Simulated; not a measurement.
## Two states of CdNiF₆

```yaml
crystal:
  lattice:
    - [5.17913, -0.14064, -0.05787]
    - [-2.71136, 4.47660, 0.02207]
    - [0.02922, -2.94464, 4.54706]
  atoms:
    - { symbol: F, position: [0.46978, 0.30859, 0.29315] }
    - { symbol: F, position: [0.01724, 0.45598, 0.23990] }
    - { symbol: F, position: [0.81185, 0.82329, 0.24607] }
    - { symbol: F, position: [0.54618, 0.73258, 0.70885] }
    - { symbol: F, position: [0.00129, 0.58135, 0.74472] }
    - { symbol: F, position: [0.17047, 0.18194, 0.77234] }
    - { symbol: Cd, position: [0.55294, 0.01799, 0.50614] }
    - { symbol: Ni, position: [0.03622, 0.05534, 0.01411] }
```

Single point with PBE, with U_eff = 3.9 eV on Ni d (all-electron-ortho-atomic projectors). Cutoff 420 eV, PAW datasets, 5×5×4 (shifted by 0, 0, 0.5 steps) k mesh, methfessel-paxton filling (width 0.0343 eV).

State A: F1 up, F4 up, Ni8 up (collinear spin). State B: F1 down, F4 down, Ni8 up (collinear spin).

Task: Which state is lower, and how do they differ?

Result: State B is lower by 29.0 meV an atom at zero smearing.

```json
{"state": "A", "free energy (meV/atom)": "29.0", "largest moment in a small sphere (μB)": "1.94", "net moment (μB/cell)": "3.83", "gap on mesh (eV)": "metal", "pressure (GPa)": "-0.8", "largest force (eV/Å)": "3.21"}
{"state": "B", "free energy (meV/atom)": "0.0", "largest moment in a small sphere (μB)": "0.97", "net moment (μB/cell)": "0.00", "gap on mesh (eV)": "metal", "pressure (GPa)": "-3.0", "largest force (eV/Å)": "3.49"}
```

Origin: a cell with some sites substituted, so it need not be a known compound. Caveats: another magnetic order, which this cell may not hold, can open a gap; the k mesh is coarse if the cell is a metal; atoms or cell far from equilibrium.

Of two timed runs behind this (inputs of 8 atoms), the shorter needed 2.9 min of wall time and the longer 4.5 min, on one thread of Intel Xeon Platinum 8375C (Ice Lake). Launch command: `dft run input.yaml --threads 1 --pin off --max-ram 2560MiB --backend cpu --events-out ev --progress --plain --runs-dir out`. The hosts were shared, so the times are rough. The program was a development build.
